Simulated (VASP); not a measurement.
Input of a VASP 6.6.1 run:

INCAR

```
PREC     = Accurate       # precision mode
ENCUT    = 520            # plane-wave cutoff, eV
EDIFF    = 1E-6           # SCF threshold, eV
ISMEAR   = -1             # smearing method
SIGMA    = 0.05           # smearing width, eV
LREAL    = Auto         
LASPH    = True           # aspherical terms in the spheres
NELM     = 100            # most SCF steps
ALGO     = Normal         # electronic algorithm
ISIF     = 2              # what is computed and relaxed
LWAVE    = False          # write WAVECAR
LCHARG   = False          # write CHGCAR
GGA      = PE             # functional
IVDW     = 12             # dispersion correction
NBANDS   = 154            # bands
```

KPOINTS

```
regular mesh
0
Gamma
  1 1 1
```

POSCAR

```
SiF4
1.0
    9.0807550000      0.0000000000      0.0000000000
    0.0000000000      9.0807550000      0.0000000000
    0.0000000000      0.0000000000      9.0807550000
Si F
8 32
Direct
    0.3211406981      0.1358587474      0.0424634295
    0.8046687748      0.3797481597      0.5410122837
    0.5904244746      0.6722899142      0.2058859643
    0.0822839070      0.9048807065      0.5319821975
    0.6113918942      0.8549949867      0.6942374285
    0.8906638270      0.1873302385      0.0163642781
    0.3255456182      0.3771602692      0.5753266111
    0.0843432071      0.6703847863      0.0185337012
    0.1759985816      0.1268176490      0.1356385014
    0.2973321051      0.1634996209     -0.1276325592
    0.4053517576      0.2732041554      0.1115546009
    0.4328604835      0.0006827626      0.0645761283
    0.9458795001      0.3969713972      0.4372874282
    0.6772674739      0.2864629648      0.4744979905
    0.8559420445      0.3108552097      0.6955258676
    0.7285847928      0.5353409491      0.5506039971
    0.4676923890      0.7488914743      0.2993583683
    0.5427412148      0.6825203411      0.0391707518
    0.7496292984      0.7551794977      0.2228008574
    0.5999391020      0.5078652601      0.2660021111
   -0.0359331355      1.0032756087      0.6062711746
    0.0591140274      0.7354234312      0.5817798190
    0.1016325184      0.9180844544      0.3620954425
    0.2277784171      0.9504606170      0.6116892263
    0.7411498273      0.8586510703      0.8115734870
    0.4797618700      0.7470744448      0.7353903943
    0.5657238853      1.0278660750      0.6984000780
    0.6525228354      0.7974226813      0.5361338347
    0.8943859844      0.0933072195      0.1684551560
    0.9378184964      0.0965778727     -0.1240865985
    0.7262171482      0.2426780593     -0.0068936999
    0.9652060869      0.3438150242      0.0295680260
    0.3405884202      0.2072625019      0.5429284239
    0.4498854996      0.4310875032      0.6885660939
    0.3519861509      0.4501497948      0.4208350517
    0.1615944930      0.4054508683      0.6272496064
    0.1161577424      0.8386086840      0.0128843912
   -0.0882525737      0.6524457493      0.0384659646
    0.1314428151      0.6157087159     -0.1329404879
    0.1536986737      0.5871428092      0.1484347942
```

Potentials or basis: VASP PAW PBE potentials, release 64 (Si, F).

Command:

```sh
$ cat potpaw_PBE.64/Si/POTCAR potpaw_PBE.64/F/POTCAR > POTCAR
$ mpirun -np 1 vasp_gam > vasp.out
```

Question: Estimate the band gap on the k mesh.

Answer: 7.22 eV, direct.

Question: Estimate the dispersion energy per atom.

Answer: -0.051 eV.

Question: What does it give for the largest force?

Answer: 2.570 eV/Å.

Question: Predict the pressure.

Answer: 0.5 GPa.

Stress tensor (GPa, compression positive):
```
 0.58 -0.37 -0.39
-0.37  0.31  0.68
-0.39  0.68  0.64
```

Cost: the PBE+D3(BJ) single point behind this (40 atoms in its input) took 3.2 min of wall time on one MPI rank of Intel Xeon Platinum 8488C (Sapphire Rapids). The host was shared, so the time is rough.
